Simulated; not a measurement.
Equation of state of sodium, omega (AlB2-type)

All numbers below come from DFT, r2SCAN, plane waves (500 eV) with PAW, scalar-relativistic. (PAW data from PBE, frozen cores regenerated.)

The cell is scaled uniformly from the relaxed one, with fractional coordinates and shape fixed. Energies are extrapolated to zero smearing, pressures are those at the given smearing. Magnetic state: spin not included.

```
V (Å³/atom)  E − E₀ (meV/atom)  P (GPa)
     33.405               15.3     1.21
     34.923                6.3     0.73
     36.441                1.4     0.34
     37.960                0.0     0.01
     39.478                1.4    -0.27
     40.996                5.2    -0.49
     42.515               10.9    -0.68
```

Problem. Fit a third-order Birch-Murnaghan equation.

Solution. V₀ = 37.92 Å³/atom, B₀ = 7.5 GPa, B₀′ = 3.6.

Timing: 7 timed runs behind this (r2SCAN equation of state; inputs of 3 atoms) took 14 to 23 s of wall time each (median 17 s), on one thread of Intel Xeon Platinum 8259CL (Skylake/Cascade Lake). The hosts were shared, so the times are rough. The program was a development build.
